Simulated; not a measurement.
Start of a relaxation of B2As3:

```yaml
crystal:
  lattice:
    - [1.72500, 0.99593, 16.10000]
    - [-1.72500, 0.99593, 16.10000]
    - [0.00000, -1.99186, 16.10000]
  atoms:
    - { symbol: B, position: [0.60930, 0.60930, 0.60930] }
    - { symbol: B, position: [0.88530, 0.88530, 0.88530] }
    - { symbol: B, position: [0.39070, 0.39070, 0.39070] }
    - { symbol: B, position: [0.11470, 0.11470, 0.11470] }
    - { symbol: As, position: [0.65220, 0.65220, 0.65220] }
    - { symbol: As, position: [0.92820, 0.92820, 0.92820] }
    - { symbol: As, position: [0.20410, 0.20410, 0.20410] }
    - { symbol: As, position: [0.34780, 0.34780, 0.34780] }
    - { symbol: As, position: [0.07180, 0.07180, 0.07180] }
    - { symbol: As, position: [0.79590, 0.79590, 0.79590] }
```

Level of theory: DFT PBE, scalar-relativistic, plane waves, PAW. Cutoff 420 eV, Gaussian smearing, Γ-centred meshes. Cell and atoms relax first on a coarse mesh, the cell is then made exact in the group found at 0.06 to 0.08 Å, and last on a converged mesh; the steps can't lower the symmetry of their start. No spin polarisation.

A guess keeps its type if space group and coordination stay and the shape of the cell changes little (axis ratios within about 15 %, angles within 6°); the volume may change.

Q: Does it keep its structure type, or change into something else?

A: It keeps its type. The symmetry stays R-3m (No. 166). The volume per atom shrinks by 4.1 %, from 16.6 to 15.9 Å³. The shortest distance goes from 2.07 Å (B–As) to 2.09 Å (B–As). The ratio c/a of the conventional cell changes by a factor of 0.98. Counting neighbours within 15 % of an atom's shortest distance, the start has As 1/3/4, B 4 and the end As 1/3/4, B 4.

The zero of energy is the elements' standard structures at the same level; no fitted shifts are applied.

Q: At what energy does it end?

A: +0.28 eV/atom. A positive value: parting into the elements would lower its energy.

The last run used a 12×12×12 mesh for its 10-atom cell and Gaussian smearing of 0.10 eV. Weakly bound directions are ill-defined at this level, which has no dispersion term. The reference form of As is held partly by dispersion forces, which this level lacks. A structure relaxed within its symmetry needn't be a true minimum. Another cell of the same search, in P-1, lies 67 meV/atom lower, so this cell isn't the stable form at this level.

In counts of neighbours, a slash parts the counts of unlike sites.

Time and hardware: 3 of the runs behind this (PBE cell relaxation; inputs of 10 atoms) took 70 s to 13 min of wall time each, on 1 to 4 threads of Arm Neoverse V2. Launch command of the longest: `dft run input.yaml --threads 1 --pin off --max-ram 2560MiB --backend cpu --events-out ev --progress --plain --runs-dir out`. The hosts were shared with other jobs. The program was a development build.
